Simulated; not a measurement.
HfTi5N6: stable or not

The structure comes from a generated guess, relaxed at this level; another structure or a mixture of phases may lie lower.

Computed with an electronic-structure code, DFT PBE, scalar-relativistic, plane waves, PAW. Settings of the last relaxation (12-atom cell): 420 eV, 12×12×4 k points, Gaussian smearing of 0.10 eV, no spin polarisation.

```yaml
crystal:
  lattice:
    - [3.04775, 0.00000, 0.00000]
    - [-1.52388, 2.63943, 0.00000]
    - [0.00000, 0.00000, 14.86079]
  atoms:
    - { symbol: Hf, position: [0.00000, 0.00000, 0.00000] }
    - { symbol: Ti, position: [0.33333, 0.66667, 0.17417] }
    - { symbol: Ti, position: [0.66667, 0.33333, 0.33635] }
    - { symbol: Ti, position: [0.00000, 0.00000, 0.50000] }
    - { symbol: Ti, position: [0.33333, 0.66667, 0.66365] }
    - { symbol: Ti, position: [0.66667, 0.33333, 0.82583] }
    - { symbol: N, position: [0.33333, 0.66667, 0.41840] }
    - { symbol: N, position: [0.66667, 0.33333, 0.58160] }
    - { symbol: N, position: [0.00000, 0.00000, 0.74482] }
    - { symbol: N, position: [0.33333, 0.66667, 0.90906] }
    - { symbol: N, position: [0.66667, 0.33333, 0.09094] }
    - { symbol: N, position: [0.00000, 0.00000, 0.25518] }
```

Energies over the elements count from the elements' standard structures at the same level (N₂ as a molecule), with no fitted energy shifts.

Task: These tests were run: energy against the elements; random kick, then relaxation without symmetry; phonons at Γ. What do they show?

Result:

```
                                         test                       result
                  energy against the elements                −1.68 eV/atom
random kick, then relaxation without symmetry                      returns
                                 phonons at Γ  lowest optical mode 95 cm⁻¹
```

It fails none of these tests. Other phases of the system weren't compared here, so this isn't yet thermodynamic stability. Phonons away from Γ weren't computed.

Spin–orbit coupling, which can matter for Hf, is left out. The kick test ran on a coarse mesh. The run for the phonons used a 12×12×4 k mesh and Fermi–Dirac smearing of 0.15 eV.

Wall time of the runs, where recorded: PBE single point (12 atoms), 11 s; PBE cell relaxation (3 runs, 12 atoms), 7.1 to 83 s each; PBE phonon run, 17 min. They ran on 4 threads of Intel Xeon at 2.7 GHz. Launch command: `dft run input.yaml --threads 4 --pin off --max-ram 8192MiB --backend cpu --events-out ev --progress --plain --runs-dir out`. The times give a sense of scale, and aren't a controlled comparison. The hosts were shared, so the times are rough. The program was a development build.
